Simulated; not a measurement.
Theory: DFT PBE, scalar-relativistic, plane waves, PAW. Settings: cutoff 420 eV, Γ-centred meshes spaced at most about 0.3 Å⁻¹, and about 0.25 Å⁻¹ or finer for metals (2π included), Gaussian smearing. No spin polarisation.

Each guess is relaxed in cell and atoms at zero pressure, on a coarse mesh first where it starts far from rest and then on a converged one. The steps can't lower the symmetry of the start, but it can rise. Energies are static (0 K, no zero-point motion).

Two unrelaxed guesses for Al2H:

Guess 1.

```
CELL_PARAMETERS angstrom
2.92602 0.00000 0.00000
0.00000 2.92602 0.00000
0.00000 0.00000 4.65731
ATOMIC_POSITIONS crystal
Al 0.50000 0.50000 0.70513
Al 0.50000 0.50000 0.29487
H 0.50000 0.50000 0.00000
```

Guess 2.

```
CELL_PARAMETERS angstrom
4.41443 0.00000 0.00000
0.00000 4.88058 0.00000
0.00000 0.00000 2.93021
ATOMIC_POSITIONS crystal
Al 0.25295 0.65875 0.00000
Al 0.74705 0.34125 0.00000
Al 0.24705 0.15875 0.50000
Al 0.75295 0.84125 0.50000
H 0.00000 0.00000 0.00000
H 0.50000 0.50000 0.50000
```

Question: Which guess leads to the lower structure, and by how much?

Answer: Guess 2 ends lower, by 86 meV/atom. Guess 1: P4/mmm at 13.3 Å³/atom → P4/mmm at 15.6 Å³/atom; Guess 2: Pnnm at 10.5 Å³/atom → Pnnm (anti-CaCl2 type) at 12.0 Å³/atom. Counting H atoms around Al (those within 1.25 times the shortest such distance or 1.15 times the sum of covalent radii), the end of guess 1 has Al 1 and the end of guess 2 has Al 3. End of guess 1. Conventional cell: a = 2.733 Å, c = 6.266 Å. Al is surrounded by 1 H at 1.76 Å; H is surrounded by 2 Al at 1.76 Å. End of guess 2. Conventional cell: a = 4.677 Å, b = 5.288 Å, c = 2.905 Å. Al has 3 H at 2.04–2.14 Å; H is surrounded by 6 Al at 2.04–2.14 Å.

Cells without such a test can be saddle points. Shaken at random and relaxed again, the end of guess 2 falls into a cell with space group Pmmn (No. 59), 62 meV/atom lower and the lowest form computed, so it is a saddle point or a shallow minimum. Even the lowest of the cells shown lies +0.26 eV/atom against the elements. With hydrogen, zero-point motion can shift such differences by 10 meV/atom or more. Some types were kept out of the candidates beforehand, so the set may lack a known form.
